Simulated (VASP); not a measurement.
Runs of VASP 6.6.1 on SiC. It takes space group Fm-3m (No. 225, cubic). The conventional cell has a = 3.858 Å, b = 3.858 Å, c = 3.858 Å, α = 90.00°, β = 90.00°, γ = 90.00°. C (site symmetry m-3m) has 6 Si at 1.93 Å as nearest neighbours. Around Si (site symmetry m-3m) lie 6 C at 1.93 Å. The cell was built by a generator and needn't be a form met in nature.

```csv
level,cell,k mesh,gap on the mesh (eV),pressure (GPa)
r2SCAN,"Fm-3m, 7.18 Å³/atom",20 × 20 × 20,0.38,46.4
r2SCAN,"Fm-3m, 8.37 Å³/atom",18 × 18 × 18,none,(a)
PBE,"Fm-3m, 9.1 Å³/atom",8 × 8 × 8,none,-16.4
r2SCAN,"Fm-3m, 6.85 Å³/atom",20 × 20 × 20,0.79,69.9
```

Alike in all rows: task single point; potentials or basis VASP PAW PBE potentials, release 64 (C, Si); no spin polarisation; cutoff (eV) 520; smearing gaussian 0.05 eV.

Question: Fill in the values left out.

Answer: (a) -5.7.

Caveats: the PAW data sets were made with another functional, which shifts forces and pressure a little (some runs); the pressure on the cell as given is tens of GPa (some runs); so large a pressure means that the cell lies far from this level's equilibrium, or that cutoff or potentials fall short (some runs).

A k mesh can miss the band edges.

A gap of «none» marks a metal or a gap under the smearing width.

Wall times with 2 atoms in the input: PBE single point, 3.7 s; r2SCAN single point (3 runs), 52 to 68 s each. They ran on one MPI rank of Intel Xeon 6975P-C (Granite Rapids). Launch command: `mpirun -np 1 vasp_std > vasp.out`. This isn't a like-for-like benchmark. The hosts were shared, so the times are rough.
